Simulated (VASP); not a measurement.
## A VASP 6.6.1 single-point calculation on HgO

INCAR

```
EDIFF = 1E-7
PREC = Accurate
NSW = 0
NBANDS = 16
ISIF = 2
LREAL = .FALSE.
SIGMA = 0.02
LCHARG = .FALSE.
GGA = PE
ENCUT = 520
NELM = 99
LWAVE = .FALSE.
IBRION = -1
LASPH = .TRUE.
ISMEAR = -1
```

KPOINTS

```
KPOINTS created by Atomic Simulation Environment
0
Monkhorst-Pack
10 10 10
0 0 0
```

POSCAR

```
Hg O
 1.0000000000000000
     0.0000000000000000    2.4283474791087816    2.4283474791087816
     2.4283474791087816    0.0000000000000000    2.4283474791087816
     2.4283474791087816    2.4283474791087816    0.0000000000000000
 Hg  O
   1   1
Cartesian
 -0.0000000000000000 -0.0000000000000000  0.0000000000000000
  2.4283474791087816  2.4283474791087816  2.4283474791087816
```

The recommended PBE PAW datasets give the neutral cell 18 valence electrons.

Command

```
mpirun -np 1 vasp_std
```

OSZICAR

```
N       E                     dE             d eps       ncg     rms          rms(c)
DAV:   1     0.115604820337E+03    0.11560E+03   -0.10070E+04  3688   0.112E+03
DAV:   2    -0.380672675068E+01   -0.11941E+03   -0.10830E+03  3984   0.276E+02
DAV:   3    -0.696775391893E+01   -0.31610E+01   -0.31513E+01  4376   0.486E+01
DAV:   4    -0.697489080103E+01   -0.71369E-02   -0.71367E-02  4392   0.229E+00
DAV:   5    -0.697491026498E+01   -0.19464E-04   -0.19464E-04  4520   0.999E-02    0.109E+01
DAV:   6    -0.546525596025E+01    0.15097E+01   -0.42901E+00  4760   0.352E+01    0.997E+00
DAV:   7    -0.537214515624E+01    0.93111E-01   -0.88960E-01  3696   0.933E+00    0.525E+00
DAV:   8    -0.535848731126E+01    0.13658E-01   -0.15311E-01  3696   0.342E+00    0.734E-01
DAV:   9    -0.535240394191E+01    0.60834E-02   -0.11765E-02  4864   0.120E+00    0.160E-01
DAV:  10    -0.535243188341E+01   -0.27942E-04   -0.16957E-03  3880   0.361E-01    0.676E-02
DAV:  11    -0.535244687924E+01   -0.14996E-04   -0.90997E-05  4592   0.998E-02    0.494E-02
DAV:  12    -0.535244994087E+01   -0.30616E-05   -0.99895E-06  4168   0.423E-02    0.457E-03
DAV:  13    -0.535244993602E+01    0.48574E-08   -0.10574E-06  4384   0.948E-03    0.240E-03
DAV:  14    -0.535244984584E+01    0.90181E-07   -0.11185E-07  3224   0.316E-03
   1 F= -.53524498E+01 E0= -.53518440E+01  d E =-.121172E-02
```

From OUTCAR

```
k-points           NKPTS =    110   k-points in BZ     NKDIM =    110   number of bands    NBANDS=     16

   NELECT =      18.0000    total number of electrons

   dimension x,y,z NGX =    28 NGY =   28 NGZ =   28
   dimension x,y,z NGXF=    56 NGYF=   56 NGZF=   56

  energy-cutoff  :      520.00
  volume of cell :       28.64
      direct lattice vectors                 reciprocal lattice vectors
     0.000000000  2.428347479  2.428347479    -0.205901340  0.205901340  0.205901340
     2.428347479  0.000000000  2.428347479     0.205901340 -0.205901340  0.205901340
     2.428347479  2.428347479  0.000000000     0.205901340  0.205901340 -0.205901340

 k-points in reciprocal lattice and weights: KPOINTS created by Atomic Simulation Env
   0.05000000  0.05000000  0.05000000       0.002
   0.15000000  0.05000000  0.05000000       0.006
   0.25000000  0.05000000  0.05000000       0.006
   0.35000000  0.05000000  0.05000000       0.006
   0.45000000  0.05000000  0.05000000       0.006
  -0.45000000  0.05000000  0.05000000       0.006
  -0.35000000  0.05000000  0.05000000       0.006
  -0.25000000  0.05000000  0.05000000       0.006
   ...

 E-fermi :   2.4192

 k-point     1 :       0.0500    0.0500    0.0500
  band No.  band energies     occupation
      1     -15.2563      2.00000
      2      -3.2110      2.00000
      3      -3.1865      2.00000
      4      -3.1865      2.00000
      5      -2.8295      2.00000
      6      -2.8295      2.00000
      7      -0.4346      2.00000
      8       0.5961      2.00000
      9       0.5961      2.00000
     10       0.9379      2.00000
     11      16.1373      0.00000
     12      18.2181      0.00000
     13      18.6970      0.00000
     14      18.6970      0.00000
     15      20.1165      0.00000
     16      20.1165      0.00000

 k-point     2 :       0.1500    0.0500    0.0500
  band No.  band energies     occupation
      1     -15.1744      2.00000
      2      -3.3072      2.00000
      3      -3.2340      2.00000
      4      -3.1728      2.00000
      5      -3.0613      2.00000
      6      -2.8475      2.00000
      7      -1.0480      2.00000
      8       0.6288      2.00000
      9       1.0007      2.00000
     10       1.9663      2.00000
     11      15.1503      0.00000
     12      16.3784      0.00000
     13      17.8688      0.00000
     14      18.0459      0.00000
     15      20.0075      0.00000
     16      21.3202      0.00000

 k-point     3 :       0.2500    0.0500    0.0500
  band No.  band energies     occupation
      1     -14.9939      2.00000
      2      -3.7510      2.00000
      3      -3.5256      2.00000
      4      -3.4369      2.00000
      5      -2.9330      2.00000
      6      -2.7727      2.00000
      7      -1.4696      2.00000
      8       1.0905      2.00000
      9       1.5843      2.00000
     10       3.2333      0.00000
     11      12.5232      0.00000
     12      15.2484      0.00000
     13      16.1223      0.00000
     14      18.0501      0.00000
     15      20.7507      0.00000
     16      22.1243      0.00000

 ...

  Total        1.0943411      1.0943411      1.0943411      0.0000000      0.0000000     -0.0000000
  in kB       61.2210557     61.2210557     61.2210557      0.0000000      0.0000000     -0.0000000
  external PRESSURE =      61.2210557 kB  Pullay stress =       0.0000000 kB

 POSITION                                       TOTAL-FORCE (eV/Angst)
 -----------------------------------------------------------------------------------
      0.00000      0.00000      0.00000         0.000000      0.000000      0.000000
      2.42835      2.42835      2.42835        -0.000000     -0.000000     -0.000000
 -----------------------------------------------------------------------------------
    total drift:                                0.000000      0.000000      0.000000

  FREE ENERGIE OF THE ION-ELECTRON SYSTEM (eV)
  ---------------------------------------------------
  free  energy   TOTEN  =        -5.3524498458 eV

  energy  without entropy=       -5.3512381235  energy(sigma->0) =       -5.35184398
```

It converged. Results: gap between bands v and c on the k mesh -1.49 eV (bands overlap: a metal); least direct gap on the k mesh 0.34 eV; pressure 6.1 GPa. Band v is the last that the valence electrons fill when counted band by band, and c is the next.

The shifted mesh misses Γ, so a band edge there is missed.

On sound settings PBE gives a gap of -1.94 eV on its mesh and a pressure of 6.1 GPa for the intended cell.

The run took about 48 s on one core of a shared host (Intel Xeon Platinum 8488C) and held 0.19 GiB at most.
